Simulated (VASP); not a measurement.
# La (Fd-3m) in VASP: a series of runs

The runs below take La through density of states, electric field gradients, with PBE.

All numbers are computed with VASP 6.6.1; they aren't measurements. Logs are shortened: lines on timing, memory, paths and dates and some standing lists are left out, and cuts for length are marked.

### 1 The structure

Symmetry: Fd-3m, No. 227, cubic system. The conventional cell has a = 6.677 Å, b = 6.677 Å, c = 6.677 Å, α = 90.00°, β = 90.00°, γ = 90.00°. Around La (site symmetry -43m) lie 4 La at 2.89 Å.

This isn't the form of La at room conditions, which is double hcp.

### 2 Density of states, PBE

Input file POSCAR:

```
La
1.0
    0.0000000000      3.3386659570      3.3386659570
    3.3386659570      0.0000000000      3.3386659570
    3.3386659570      3.3386659570      0.0000000000
La
2
Direct
    0.0000000000      0.0000000000      0.0000000000
    0.2500000000      0.2500000000      0.2500000000
```

Input file INCAR.step1:

```
PREC     = Accurate       # precision mode
ENCUT    = 520            # plane-wave cutoff, eV
EDIFF    = 1E-7           # SCF threshold, eV
ISMEAR   = -1             # smearing method
SIGMA    = 0.03           # smearing width, eV
LREAL    = False          # projectors in reciprocal space
LASPH    = True           # aspherical terms in the spheres
NELM     = 60             # most SCF steps
ALGO     = Normal         # electronic algorithm
ISIF     = 2              # what is computed and relaxed
LWAVE    = False          # write WAVECAR
LCHARG   = True           # write CHGCAR
LMAXMIX  = 6              # l up to which the mixer works
GGA      = PE             # functional
NBANDS   = 18             # bands
```

Input file KPOINTS.step1:

```
regular mesh
0
Gamma
  10 10 10
```

Input file INCAR.step2:

```
PREC     = Accurate       # precision mode
ENCUT    = 520            # plane-wave cutoff, eV
EDIFF    = 1E-7           # SCF threshold, eV
ISMEAR   = -5             # smearing method
SIGMA    = 0.03           # smearing width, eV
LREAL    = False          # projectors in reciprocal space
LASPH    = True           # aspherical terms in the spheres
NELM     = 60             # most SCF steps
ALGO     = Normal         # electronic algorithm
ISIF     = 2              # what is computed and relaxed
LWAVE    = False          # write WAVECAR
LCHARG   = False          # write CHGCAR
LMAXMIX  = 6              # l up to which the mixer works
GGA      = PE             # functional
LORBIT   = 10             # projections on sites
NBANDS   = 18             # bands
NEDOS    = 2001           # points of the DOS
ICHARG   = 11             # starting density
```

Input file KPOINTS.step2:

```
regular mesh
0
Gamma
  15 15 15
```

Potentials or basis: VASP PAW PBE potentials, release 64 (La).

Command:

```bash
$ cat potpaw_PBE.64/La/POTCAR > POTCAR
$ cp INCAR.step1 INCAR
$ cp KPOINTS.step1 KPOINTS
$ mpirun -np 1 vasp_std > vasp.out
$ cp INCAR.step2 INCAR
$ cp KPOINTS.step2 KPOINTS
$ mpirun -np 1 vasp_std > vasp.out
```

OUTCAR:

```text
PREC = Accurate
   ENCUT = 520
   EDIFF = 1E-7
   ISMEAR = -5
   LREAL = False
   LASPH = True
   NELM = 60
   ISIF = 2
   GGA = PE
   LORBIT = 10
   ICHARG = 11

 ion  position               nearest neighbor table
   1  0.000  0.000  0.000-   2 2.89   2 2.89   2 2.89   2 2.89
   2  0.250  0.250  0.250-   1 2.89   1 2.89   1 2.89   1 2.89

  LATTYP: Found a face centered cubic cell.
 ALAT       =     6.6773319140

  Lattice vectors:

 A1 = (   0.0000000000,   3.3386659570,   3.3386659570)
 A2 = (   3.3386659570,   0.0000000000,   3.3386659570)
 A3 = (   3.3386659570,   3.3386659570,   0.0000000000)

Analysis of symmetry for initial positions (statically):
=====================================================================
 Subroutine PRICEL returns:
 Original cell was already a primitive cell.

 Routine SETGRP: Setting up the symmetry group for a
 face centered cubic supercell.

 Subroutine GETGRP returns: Found 48 space group operations
 (whereof 24 operations were pure point group operations)
 out of a pool of 48 trial point group operations.

The static configuration has the point symmetry T_d .
 The point group associated with its full space group is O_h .

Analysis of symmetry for dynamics (positions and initial velocities):
=====================================================================
 Subroutine PRICEL returns:
 Original cell was already a primitive cell.

 Routine SETGRP: Setting up the symmetry group for a
 face centered cubic supercell.

 Subroutine GETGRP returns: Found 48 space group operations
 (whereof 24 operations were pure point group operations)
 out of a pool of 48 trial point group operations.

The dynamic configuration has the point symmetry T_d .
 The point group associated with its full space group is O_h .

 Subroutine INISYM returns: Found 48 space group operations
 (whereof 24 operations are pure point group operations),
 and found     1 'primitive' translations

----------------------------------------------------------------------------------------

                                     Primitive cell

  volume of cell :      74.4302

  direct lattice vectors                    reciprocal lattice vectors
     0.000000000  3.338665957  3.338665957    -0.149760415  0.149760415  0.149760415
     3.338665957  0.000000000  3.338665957     0.149760415 -0.149760415  0.149760415
     3.338665957  3.338665957  0.000000000     0.149760415  0.149760415 -0.149760415

  length of vectors
     4.721586677  4.721586677  4.721586677     0.259392648  0.259392648  0.259392648

  position of ions in fractional coordinates (direct lattice)
     0.000000000  0.000000000  0.000000000
     0.250000000  0.250000000  0.250000000

  ion indices of the primitive-cell ions
   primitive index   ion index
                 1           1
                 2           2

----------------------------------------------------------------------------------------

 KPOINTS: regular mesh

Automatic generation of k-mesh.
 Grid dimensions read from file:
 generate k-points for:   15   15   15

 Generating k-lattice:

  Cartesian coordinates                     Fractional coordinates (reciprocal lattice)
    -0.009984028  0.009984028  0.009984028     0.066666667  0.000000000  0.000000000
     0.009984028 -0.009984028  0.009984028     0.000000000  0.066666667  0.000000000
     0.009984028  0.009984028 -0.009984028     0.000000000  0.000000000  0.066666667

  Length of vectors
     0.017292843  0.017292843  0.017292843

  Shift w.r.t. Gamma in fractional coordinates (k-lattice)
     0.000000000  0.000000000  0.000000000

 TETIRR: Found    484 inequivalent tetrahedra from    20250

 Subroutine IBZKPT returns following result:
 ===========================================

 Found    120 irreducible k-points:

 Following reciprocal coordinates:
            Coordinates               Weight
  0.000000  0.000000  0.000000      1.000000
  0.066667  0.000000  0.000000      8.000000
  0.133333  0.000000  0.000000      8.000000
  0.200000  0.000000  0.000000      8.000000
  0.266667  0.000000  0.000000      8.000000
  0.333333  0.000000  0.000000      8.000000
[... 16 lines left out ...]
  0.133333  0.133333  0.000000      6.000000
  0.200000  0.133333  0.000000     24.000000
 [... further k-points ...]
   k-points           NKPTS =    120   k-points in BZ     NKDIM =    120   number of bands    NBANDS=     18
   number of dos      NEDOS =   2001   number of ions     NIONS =      2
   total plane-waves  NPLWV =  46656
   dimension x,y,z NGX =    36 NGY =   36 NGZ =   36
   dimension x,y,z NGXF=    72 NGYF=   72 NGZF=   72
   ions per type =               2
   NGX,Y,Z   is equivalent  to a cutoff of  12.68, 12.68, 12.68 a.u.
   NGXF,Y,Z  is equivalent  to a cutoff of  25.35, 25.35, 25.35 a.u.
 SYSTEM =  unknown system
   PREC   = accura    normal or accurate (medium, high low for compatibility)
   ISTART =      0    job   : 0-new  1-cont  2-samecut
   ICHARG =     11    charge: 1-file 2-atom 10-const
   ISPIN  =      1    spin polarized calculation?
   LNONCOLLINEAR =      F non collinear calculations
   LSORBIT =      F    spin-orbit coupling
   LASPH  =      T    aspherical Exc in radial PAW
   ENCUT  =  520.0 eV  38.22 Ry    6.18 a.u.   8.78  8.78  8.78*2*pi/ulx,y,z
   NELM   =     60;   NELMIN=  2; NELMDL=  0     # of ELM steps
   EDIFF  = 0.1E-06   stopping-criterion for ELM
   LREAL  =      F    real-space projection
   EDIFFG = 0.1E-05   stopping-criterion for IOM
   NSW    =      0    number of steps for IOM
   IBRION =     -1    ionic relax: 0-MD 1-quasi-New 2-CG
   NFREE  =      0    steps in history (QN), initial steepest desc. (CG)
   ISIF   =      2    stress and relaxation
   ISYM   =      2    0-nonsym 1-usesym 2-fastsym
   POTIM  = 0.5000    time-step for ionic-motion
   TEBEG  =    0.0;   TEEND  =   0.0 temperature during run
   PSTRESS=    0.0 pullay stress
   NELECT =      22.0000    total number of electrons
   NUPDOWN=      -1.0000    fix difference up-down
   EMIN   =  10.00;   EMAX   =-10.00  energy-range for DOS
   EFERMI =   0.00;   METHOD = LEGACY
   ISMEAR =    -5;   SIGMA  =   0.03  broadening in eV -4-tet -1-fermi 0-gaus
   EFERMI_NEDOS =   21; number of points for ismear=-14 and -15
   IALGO  =     38    algorithm
   IMIX   =      4    mixing-type and parameters
     AMIX     =   0.40;   BMIX     =  1.00
     AMIX_MAG =   1.60;   BMIX_MAG =  1.00
  volume/ion in A,a.u.               =      37.22       251.14
  Fermi-wavevector in a.u.,A,eV,Ry     =   1.090518  2.060780 16.180444  1.189229
  Thomas-Fermi vector in A             =   2.226744
   LORBIT       =     10    0 simple, 1 ext, 2 COOP (PROOUT), +10 PAW based schemes
   GGA     = PE    functional components
   LHFCALC =     F    Hartree Fock is set to
   AEXX    =    0.0000 exact exchange contribution
   IVDW    =     0    specifies the selected vdW correction
   LEPSILON=     F    determine dielectric tensor
   LRPA    =     F    only Hartree local field effects (RPA)
 non-spin polarized calculation
 Fermi weights with tetrahedron method with Bloechl corrections
  energy-cutoff  :      520.00
  volume of cell :       74.43
 maximum number of plane-waves:      2020

 number of electron      22.0000000 magnetization

 Free energy of the ion-electron system (eV)
  ---------------------------------------------------
  ext. energy  EPLUGINS =         0.00000000
  ---------------------------------------------------
  free energy    TOTEN  =        -7.73730328 eV

  energy without entropy =       -7.73730328  energy(sigma->0) =       -7.73730328

 E-fermi :   7.4324     XC(G=0):  -9.2883

 val. band max:        7.4644118228   @ k =   0.4667   0.4000   0.0667
 cond. band min:       7.4082865061   @ k =  -0.4667   0.4667   0.0667
 fundamental gap:     -0.0561253167
 Fermi energy:         7.4324057665

 k-point     1 :       0.0000    0.0000    0.0000
  band No.  band energies     occupation
      1     -26.1247      2.00000
      2     -24.4306      2.00000
      3     -10.3099      2.00000
      4     -10.3099      2.00000
      5     -10.3099      2.00000
      6      -8.1904      2.00000
[... 10 lines left out ...]
     17       9.0953      0.00000
     18       9.0953      0.00000

 k-point     2 :       0.0667    0.0000    0.0000
  band No.  band energies     occupation
      1     -26.1126      2.00000
      2     -24.4467      2.00000
      3     -10.3240      2.00000
      4     -10.3240      2.00000
      5     -10.3100      2.00000
      6      -8.1808      2.00000
[... 10 lines left out ...]
     17       9.0716      0.00000
     18       9.0971      0.00000

 k-point     3 :       0.1333    0.0000    0.0000
  band No.  band energies     occupation
      1     -26.0771      2.00000
      2     -24.4936      2.00000
      3     -10.3627      2.00000
      4     -10.3627      2.00000
      5     -10.3115      2.00000
      6      -8.1518      2.00000
[... 10 lines left out ...]
     17       8.9904      0.00000
     18       9.1086      0.00000

 k-point     4 :       0.2000    0.0000    0.0000
  band No.  band energies     occupation
      1     -26.0208      2.00000
      2     -24.5667      2.00000
      3     -10.4166      2.00000
      4     -10.4166      2.00000
      5     -10.3162      2.00000
      6      -8.1044      2.00000
[... 375 lines left out ...]
      4     -10.3340      2.00000
      5     -10.2941      2.00000
      6      -8.1852      2.00000
[... 10 lines left out ...]
     17       9.0540      0.00000
     18       9.0920      0.00000

 k-point    23 :       0.1333    0.1333    0.0000
  band No.  band energies     occupation
      1     -26.0604      2.00000
      2     -24.5154      2.00000
      3     -10.4274      2.00000
      4     -10.4274      2.00000
      5     -10.2006      2.00000
      6      -8.2846      2.00000
[... 10 lines left out ...]
     17       8.9416      0.00000
     18       9.0421      0.00000

 k-point    24 :       0.2000    0.1333    0.0000
  band No.  band energies     occupation
      1     -26.0177      2.00000
      2     -24.5706      2.00000
      3     -10.4852      2.00000
      4     -10.4837      2.00000
      5     -10.1535      2.00000
      6      -8.3152      2.00000
[... 10 lines left out ...]
     17       8.9899      0.00000
     18       9.0475      0.00000

 [... further k-points ...]

------------------------ aborting loop because EDIFF is reached ----------------------------------------

  FORCE on cell =-STRESS in cart. coord.  units (eV):
  Direction    XX          YY          ZZ          XY          YZ          ZX
  --------------------------------------------------------------------------------------
  -------------------------------------------------------------------------------------
  Total       -0.0639622     -0.0639622     -0.0639622     -0.0000000      0.0000000     -0.0000000
  in kB       -1.3768460     -1.3768460     -1.3768460     -0.0000000      0.0000000     -0.0000000
  external PRESSURE =      -1.3768460 kB  Pullay stress =       0.0000000 kB

 VOLUME and BASIS-vectors are now :
 -----------------------------------------------------------------------------
  energy-cutoff  :      520.00
  volume of cell :       74.43
      direct lattice vectors                 reciprocal lattice vectors
     0.000000000  3.338665957  3.338665957    -0.149760415  0.149760415  0.149760415
     3.338665957  0.000000000  3.338665957     0.149760415 -0.149760415  0.149760415
     3.338665957  3.338665957  0.000000000     0.149760415  0.149760415 -0.149760415

 POSITION                                       TOTAL-FORCE (eV/Angst)
 -----------------------------------------------------------------------------------
      0.00000      0.00000      0.00000        -0.000000     -0.000000     -0.000000
      1.66933      1.66933      1.66933         0.000000      0.000000      0.000000
 -----------------------------------------------------------------------------------
    total drift:                                0.000000      0.000000      0.000000

  FREE ENERGIE OF THE ION-ELECTRON SYSTEM (eV)
  ---------------------------------------------------
  free  energy   TOTEN  =        -7.7373032803 eV

  energy  without entropy=       -7.7373032803  energy(sigma->0) =       -7.73730328

 total charge

# of ion       s       p       d       f       tot
--------------------------------------------------
    1        1.979   5.520   1.312   0.219   9.029
    2        1.979   5.520   1.312   0.219   9.029
--------------------------------------------------
tot          3.957  11.040   2.624   0.438  18.058
```

Wall time 1.9 min (1 thread of Intel Xeon 6975P-C (Granite Rapids), shared host); peak memory 0.3 GiB.

Results:

```yaml
Valence_electrons_inside_the_program's_atomic_spheres: La 9.03
```

Levels at points of the mesh, in eV from the Fermi level:
```
           k point  band 8  band 9  band 10  band 11  band 12  band 13  band 14  band 15
(0.00, 0.00, 0.00)  -15.62   -2.36    -0.72    -0.72     0.91     0.91     0.91     1.59
```

States per cell in windows of 1 eV (zero at the Fermi level; states under -8 eV left out):
```tsv
from (eV)	total	La1_f	La2_f	La1_d	La2_d	La1_s	La2_s
-8.0	0.00	0.00	0.00	0.00	0.00	0.00	0.00
-7.0	0.00	0.00	0.00	0.00	0.00	0.00	0.00
-6.0	0.00	0.00	0.00	0.00	0.00	0.00	0.00
-5.0	0.00	0.00	0.00	0.00	0.00	0.00	0.00
-4.0	0.00	0.00	0.00	0.00	0.00	0.00	0.00
-3.0	0.03	0.00	0.00	0.00	0.00	0.00	0.00
-2.0	3.84	0.08	0.08	0.76	0.76	0.02	0.02
-1.0	2.13	0.12	0.12	0.51	0.51	0.00	0.00
0.0	4.31	0.72	0.72	0.76	0.76	0.06	0.06
1.0	9.88	3.60	3.60	0.54	0.54	0.07	0.07
2.0	0.21	0.08	0.08	0.01	0.01	0.00	0.00
```

Caveat: tetrahedron occupations give inexact forces and stress in metals.

### 3 Electric field gradients, PBE (volume scaled by 1.02, PAW files)

Input file INCAR:

```
ALGO = Normal
EDIFF = 1E-8
ENCUT = 520
GGA = PE
ISIF = 2
ISMEAR = -1
LASPH = True
LCHARG = False
LEFG = True
LREAL = False
LWAVE = False
NBANDS = 18
NELM = 100
PREC = Accurate
SIGMA = 0.03
```

Input file KPOINTS:

```
k-points
0
Gamma
  10 10 10
```

Input file POSCAR:

```
La
1.0
    0.0000000000      3.3607769720      3.3607769720
    3.3607769720      0.0000000000      3.3607769720
    3.3607769720      3.3607769720      0.0000000000
La
2
Direct
    0.0000000000      0.0000000000      0.0000000000
    0.2500000000      0.2500000000      0.2500000000
```

Potentials or basis: VASP PAW PBE potentials, release 64 (La).

Command:

```bash
$ cat potpaw_PBE.64/La/POTCAR > POTCAR
$ mpirun -np 1 vasp_std > vasp.out
```

OUTCAR:

```text
EDIFF = 1E-8
   ENCUT = 520
   GGA = PE
   ISIF = 2
   ISMEAR = -1
   LASPH = True
   LREAL = False
   NELM = 100
   PREC = Accurate

 ion  position               nearest neighbor table
   1  0.000  0.000  0.000-   2 2.91   2 2.91   2 2.91   2 2.91
   2  0.250  0.250  0.250-   1 2.91   1 2.91   1 2.91   1 2.91

  LATTYP: Found a face centered cubic cell.
 ALAT       =     6.7215539440

  Lattice vectors:

 A1 = (   0.0000000000,   3.3607769720,   3.3607769720)
 A2 = (   3.3607769720,   0.0000000000,   3.3607769720)
[... 719 lines left out ...]
  free  energy   TOTEN  =        -7.7345137012 eV

  energy  without entropy=       -7.7288855847  energy(sigma->0) =       -7.73169964

 Electric field gradients (V/A^2)
---------------------------------------------------------------------
 ion       V_xx      V_yy      V_zz      V_xy      V_xz      V_yz
---------------------------------------------------------------------
   1       0.000     0.000    -0.000     0.000     0.000     0.000
   2       0.000     0.000    -0.000     0.000     0.000     0.000
---------------------------------------------------------------------

 Electric field gradients after diagonalization (V/A^2)
 (convention: |V_zz| > |V_xx| > |V_yy|)
----------------------------------------------------------------------
 ion       V_xx      V_yy      V_zz     asymmetry (V_yy - V_xx)/ V_zz
----------------------------------------------------------------------
   1      -0.000    -0.000     0.001       0.000
   2      -0.000    -0.000     0.001       0.000
----------------------------------------------------------------------

           NMR quadrupolar parameters

 Cq : quadrupolar parameter    Cq=e*Q*V_zz/h
 eta: asymmetry parameters     (V_yy - V_xx)/ V_zz
 Q  : nuclear electric quadrupole moment in mb (millibarn)
----------------------------------------------------------------------
 ion       Cq(MHz)       eta       Q (mb)
----------------------------------------------------------------------
   1       0.000       0.000       1.000
   2       0.000       0.000       1.000
----------------------------------------------------------------------
```

It took 45 s on 1 thread of Intel Xeon 6975P-C (Granite Rapids), shared host; peak memory 0.23 GiB.

What came out:

| Property | Result |
| --- | --- |
| Free energy | -7.7345 eV |
| Pressure | -0.9 GPa |
| Band gap on the k mesh | none (metal or under the smearing width) |

Electric field gradients, principal values (V/Å²):
```tsv
atom	Vxx	Vyy	Vzz
1 La	0.000	0.000	0.001
2 La	0.000	0.000	0.001
```

The run has no spin-orbit coupling, so splittings on La are missing.
